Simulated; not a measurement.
**Structure relaxation of MgAl₂C₂**

Computed with DFT PBE, scalar-relativistic, plane waves, PAW.

MgAl₂C₂ was placed on the sites of a reported CaB2Rh2 cell (Fddd, No. 70), with Mg in place of Ca, Al in place of B, C in place of Rh, at a guessed volume.

The final relaxation ran on this input, with the default PAW datasets:

```yaml
crystal:
  lattice:
    - [0.0, 3.8975549972, 4.3908766885]
    - [3.5260246019, 0.0, 4.3908766885]
    - [3.5260246019, 3.8975549972, 0.0]
  atoms:
    - { symbol: Mg, position: [0.0, 0.0, 0.0] }
    - { symbol: Mg, position: [0.25, 0.25, 0.25] }
    - { symbol: Al, position: [0.3541573948, 0.3541573948, 0.6458426052] }
    - { symbol: Al, position: [0.6458426052, 0.6458426052, 0.3541573948] }
    - { symbol: Al, position: [0.8958426052, 0.8958426052, 0.6041573948] }
    - { symbol: Al, position: [0.6041573948, 0.6041573948, 0.8958426052] }
    - { symbol: C, position: [0.7113698384, 0.2886301616, 0.7113698384] }
    - { symbol: C, position: [0.2886301616, 0.7113698384, 0.2886301616] }
    - { symbol: C, position: [0.5386301616, 0.9613698384, 0.5386301616] }
    - { symbol: C, position: [0.9613698384, 0.5386301616, 0.9613698384] }
basis:
  ecutwfc: 420
kpoints:
  mp_grid: { grid: [8, 8, 8] }
hamiltonian:
  xc: pbe
scf:
  occupations: { method: gaussian, width: 0.02 }
output:
  forces: true
  stress: true
  eigenvalues: true
relax:
  adjacent_minimum: "off"
  f_tol: 0.01
  max_steps: 80
  cell: { stress_tol: 0.05 }
```

Launched as:

```bash
dft run input.yaml --threads 1 --pin off --max-ram 2560MiB --backend cpu --events-out ev --progress --plain --runs-dir out
```

Time: 64 s on 1 thread of Arm Neoverse V2 (shared host), peak memory 0.57 GiB.

The program printed at the end:

```
SCF converged after 4 iterations
Free energy (F): -7001.282542 eV
Harris-Foulkes:  -7001.282542 eV  (|F-HF|=1.14e-10)
Internal energy: -7001.282542 eV  (E = F + TS)
E sigma→0 (E₀):  -7001.282542 eV
Fermi energy:    8.451071 eV
--- Per-component energies (eV) ---
  E_band       = -578.729548
  E_kinetic    = 609.356854
  E_local      = -3663.115514  (includes V_loc(G=0)·N_el)
  E_nonlocal   = 336.597072
  E_hartree    = 1335.480161
  E_xc         = -414.991448
  E_vxc        = -436.605635  (∫ρ·V_xc dr)
  E_paw        = -2850.497902  (= ΣΔE_a)
  E_vpaw       = -95.922737  (= ΣTr[D̂ρ^β])
  E_aug_tail   = 0.000025  (compensation charges beyond the density's cutoff)
  E_ewald      = -2354.111789
  E_smearing   =  0.000000  (= −TS)
  E_closure    = 0.000000  (closes the sum)
  Σ components = -7001.282542   (vs F -7001.282542, Δ=0.00e0)
--- Forces (eV/Å), atoms counted from 1 ---
  atom   1  Mg     0.00000000     0.00000000     0.00000000
  atom   2  Mg     0.00000000     0.00000000     0.00000000
  atom   3  Al     0.00000000     0.00000000    -0.00504602
  atom   4  Al     0.00000000     0.00000000     0.00504602
  atom   5  Al     0.00000000     0.00000000     0.00504602
  atom   6  Al     0.00000000     0.00000000    -0.00504602
  atom   7  C      0.00000000     0.00296458     0.00000000
  atom   8  C      0.00000000    -0.00296458     0.00000000
  atom   9  C      0.00000000    -0.00296458     0.00000000
  atom  10  C      0.00000000     0.00296458     0.00000000
  max |Σ_I F_I| component: 6.94e-18 eV/Å
--- Stress (GPa, compression-positive) ---
       -0.010325       0.000000       0.000000
        0.000000       0.028615       0.000000
        0.000000       0.000000      -0.002087
  P = ⅓ Tr σ = 0.0054 GPa (0.054 kbar)
--- Relaxed structure (3 steps of the walk, 3 accepted, 1 SCFs on fresh bases) ---
  F+E_penalty+E_count = -7001.28254175 eV   max|allowed force component| = 5.046e-3 eV/Å   (the final SCF, on the basis selected at the relaxed cell)
  cell:  # Å, volume = 120.7914 Å³
    - [0.000000, 3.899107, 4.394683]
    - [3.524627, 0.000000, 4.394683]
    - [3.524627, 3.899107, 0.000000]
  atoms:
    - { symbol: Mg, position: [0.000000, 0.000000, 0.000000] }
    - { symbol: Mg, position: [0.25, 0.25, 0.25] }
    - { symbol: Al, position: [0.354140, 0.354140, 0.645860] }
    - { symbol: Al, position: [0.645860, 0.645860, 0.354140] }
    - { symbol: Al, position: [0.895860, 0.895860, 0.604140] }
    - { symbol: Al, position: [0.604140, 0.604140, 0.895860] }
    - { symbol: C, position: [0.711380, 0.288620, 0.711380] }
    - { symbol: C, position: [0.288620, 0.711380, 0.288620] }
    - { symbol: C, position: [0.538620, 0.961380, 0.538620] }
    - { symbol: C, position: [0.961380, 0.538620, 0.961380] }
```

Total energies depend on the potentials used, so only differences within one code and one set of settings carry meaning.

The result has space group Fddd (No. 70). Around Mg lie 2 C at 2.25 Å; around Al lie 4 C at 2.01–2.09 Å; C is coordinated by 4 Al at 2.01–2.09 Å and 1 Mg at 2.25 Å.

Against the elements it lies at 0.011 eV/atom. Energies over the elements count from the elements' standard structures at the same level, with no empirical corrections.

Symmetry constrained the relaxation, so the result can be a saddle point.